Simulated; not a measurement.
The calculation used DFT PBE, scalar-relativistic, plane waves, PAW, and for the lanthanide a 4f-in-core norm-conserving potential. Settings: cutoff 690 eV, Γ-centred meshes spaced at most about 0.3 Å⁻¹, and about 0.25 Å⁻¹ or finer for metals (2π included), Gaussian smearing. No spin polarisation.

Each guess is relaxed in cell and atoms at zero pressure, on a coarse mesh first where it starts far from rest and then on a converged one. The steps can't lower the symmetry of the start, but it can rise. Energies are static (0 K, no zero-point motion).

Two unrelaxed guesses for Na4TmSb:

A.

```cif
data_structure
_symmetry_space_group_name_H-M 'P4/mmm'
_symmetry_Int_Tables_number 123
_cell_length_a 4.4581
_cell_length_b 4.4581
_cell_length_c 6.4352
_cell_angle_alpha 90.000
_cell_angle_beta 90.000
_cell_angle_gamma 90.000
_cell_volume 127.90
loop_
_atom_site_label
_atom_site_type_symbol
_atom_site_symmetry_multiplicity
_atom_site_Wyckoff_symbol
_atom_site_fract_x
_atom_site_fract_y
_atom_site_fract_z
_atom_site_occupancy
Na1 Na 4 i 0.50000 0.00000 0.26574 1
Tm1 Tm 1 b 0.00000 0.00000 0.50000 1
Sb1 Sb 1 c 0.50000 0.50000 0.00000 1
```

B.

```cif
data_structure
_symmetry_space_group_name_H-M 'P6/mmm'
_symmetry_Int_Tables_number 191
_cell_length_a 4.0339
_cell_length_b 4.0339
_cell_length_c 8.2001
_cell_angle_alpha 90.000
_cell_angle_beta 90.000
_cell_angle_gamma 120.000
_cell_volume 115.55
loop_
_atom_site_label
_atom_site_type_symbol
_atom_site_symmetry_multiplicity
_atom_site_Wyckoff_symbol
_atom_site_fract_x
_atom_site_fract_y
_atom_site_fract_z
_atom_site_occupancy
Na1 Na 4 h 0.33333 0.66667 0.75959 1
Tm1 Tm 1 b 0.00000 0.00000 0.50000 1
Sb1 Sb 1 a 0.00000 0.00000 0.00000 1
```

Question: Do they relax into the same structure? If not, which is lower?

Answer: No. B ends lower, by 0.40 eV/atom. A: P4/mmm at 21.3 Å³/atom → P4/mmm at 39.7 Å³/atom; B: P6/mmm at 19.3 Å³/atom → P6/mmm at 28.6 Å³/atom. Counting Na or Tm atoms around Sb (for each partner element, those within 1.25 times its shortest distance or 1.15 times the sum of covalent radii, where it is the nearest in units of that sum or under 1.3; a plus sign parts groups by distance over the sum of covalent radii), the end of A has Sb 8 and the end of B has Sb 2+12. End of A. Conventional cell: a = 5.060 Å, c = 9.296 Å. Na has 2 Sb at 3.07 Å, 5 Na at 3.48–3.58 Å and 2 Tm at 3.86 Å; Tm has 8 Na at 3.86 Å; Sb is surrounded by 8 Na at 3.07 Å. End of B. Conventional cell: a = 5.625 Å, c = 6.260 Å. Na has 5 Na at 3.10–3.25 Å, 3 Sb at 3.60 Å and 3 Tm at 3.61 Å; Tm is surrounded by 2 Sb at 3.13 Å and 12 Na at 3.61 Å; around Sb lie 2 Tm at 3.13 Å and 12 Na at 3.60 Å.

Ends held by symmetry can be saddle points. Spin–orbit coupling, which can matter for Sb, is left out.

The lanthanide is trivalent by construction, without f bands, f moments or other valences.
